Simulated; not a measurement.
Cu Kα1 powder pattern (kinematic, no thermal factors).
2θ (°) (relative intensity): 21.11 (1), 24.45 (100), 35.59 (2), 40.38 (26), 40.49 (49), 41.20 (1), 47.77 (32), 47.96 (14), 58.43 (9), 58.77 (3), 64.28 (6), 64.44 (11), 73.50 (16), 73.72 (7), 78.71 (7), 78.86 (3), 79.16 (3), 87.30 (3), 87.59 (5)

The pattern is computed from a structure relaxed with DFT PBE, scalar-relativistic, plane waves, PAW. No spin polarisation. Its elements are Cd, Se, Te.

Problem. Give the structure.

Solution. Cd4TeSe3.
Space group P-4m2 (No. 115). a = 4.464 Å, b = 4.464 Å, c = 12.559 Å, α = 90.00°, β = 90.00°, γ = 90.00°
```
atom  site  symmetry       x       y       z
  Cd    2g      2mm. 0.5000  0.0000  0.8613
  Cd    2g      2mm. 0.5000  0.0000  0.3800
  Te    1a      -4m2  0.0000  0.0000  0.0000
  Se    2f      2mm. 0.5000  0.5000  0.2596
  Se    1d      -4m2  0.0000  0.0000  0.5000
```

A pattern alone doesn't exclude other cells with like lines; this is the one computed.

It was reached by relaxing an invented guess, and it needn't be the stable form of this composition.

Wall-clock times with 8 atoms in the input, where recorded: PBE cell relaxation, 29 s; PBE single point, 92 s. They ran on 4 threads of Intel Xeon 6975P-C (Granite Rapids). This isn't a like-for-like benchmark. The hosts were shared with other jobs. The program was a development build.
